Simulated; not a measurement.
## Zr2BeMo3: from a guess to a relaxed structure

All numbers below come from an electronic-structure code, DFT PBE, scalar-relativistic, plane waves, PAW. Cutoff 420 eV, Gaussian smearing, Γ-centred meshes. Cell and atoms relax first on a coarse mesh, the cell is then made exact in the group found at 0.06 to 0.08 Å, and last on a converged mesh; the steps can't lower the symmetry of their start. No spin polarisation.

Recipe of this trial structure of Zr2BeMo3: species swapped into a database cell of K2NaCl3 (P-3m1, No. 164), with Zr on the K sites, Be on the Na sites and Mo on the Cl sites. Its size is a rough estimate.

```cif
data_structure
_symmetry_space_group_name_H-M 'P 1'
_symmetry_Int_Tables_number 1
_cell_length_a 3.4599
_cell_length_b 3.4599
_cell_length_c 8.5572
_cell_angle_alpha 90.000
_cell_angle_beta 90.000
_cell_angle_gamma 120.000
_cell_volume 88.71
loop_
_atom_site_label
_atom_site_type_symbol
_atom_site_fract_x
_atom_site_fract_y
_atom_site_fract_z
_atom_site_occupancy
Zr1 Zr 0.33333 0.66667 0.67902 1
Zr2 Zr 0.66667 0.33333 0.32098 1
Be1 Be 0.00000 0.00000 0.00000 1
Mo1 Mo 0.33333 0.66667 0.14299 1
Mo2 Mo 0.66667 0.33333 0.85701 1
Mo3 Mo 0.00000 0.00000 0.50000 1
```

Energies over the elements count from the elements' standard structures at the same level, with no fitted energy shifts.

Question: What does it relax into?

Answer: The symmetry stays P-3m1 (No. 164). The volume per atom grows by 14.2 %, from 14.8 to 16.9 Å³. The shortest distance goes from 2.34 Å (Be–Mo) to 2.29 Å (Be–Mo). The ratio c/a of the conventional cell changes by a factor of 1.44. Conventional cell: a = 3.205 Å, c = 11.384 Å. Zr has 6 Mo at 2.82–2.89 Å and 6 Zr at 3.21 Å; Be is surrounded by 6 Mo at 2.29 Å; around Mo on a site of symmetry 3m lie 3 Be at 2.29 Å, 3 Zr at 2.89 Å and 9 Mo at 3.21–3.27 Å; Mo on a site of symmetry -3m is surrounded by 6 Zr at 2.82 Å and 6 Mo at 3.21 Å.

Space group P-3m1 (No. 164). a = 3.205 Å, b = 3.205 Å, c = 11.384 Å, α = 90.00°, β = 90.00°, γ = 120.00°
| atom | site | symmetry | x | y | z |
| --- | --- | --- | --- | --- | --- |
| Zr | 2d | 3m. | 0.3333 | 0.6667 | 0.6865 |
| Be | 1a | -3m. | 0.0000 | 0.0000 | 0.0000 |
| Mo | 2d | 3m. | 0.3333 | 0.6667 | 0.1184 |
| Mo | 1b | -3m. | 0.0000 | 0.0000 | 0.5000 |

Question: Give its energy and gap.

Answer:

- Energy over the elements: +0.34 eV/atom
- Gap on the 12×12×4 mesh of the 6-atom cell: 0 eV (a metal)

The separate elements lie lower, so it is unstable against them.

The last run used Gaussian smearing of 0.10 eV. A structure relaxed within its symmetry needn't be a true minimum. Another cell of the same search, in Amm2, lies 297 meV/atom lower, so this cell isn't the stable form at this level.

Wall times with 6 atoms in the input, where recorded: PBE single point, 15 s; PBE cell relaxation (3 runs), 33 s to 6.7 min each. They ran on one thread of Arm Neoverse V1. Launch command: `dft run input.yaml --threads 1 --pin off --max-ram 2560MiB --backend cpu --events-out ev --progress --plain --runs-dir out`. Each time covers all that its run computed. The hosts were shared, and the program was a development build.
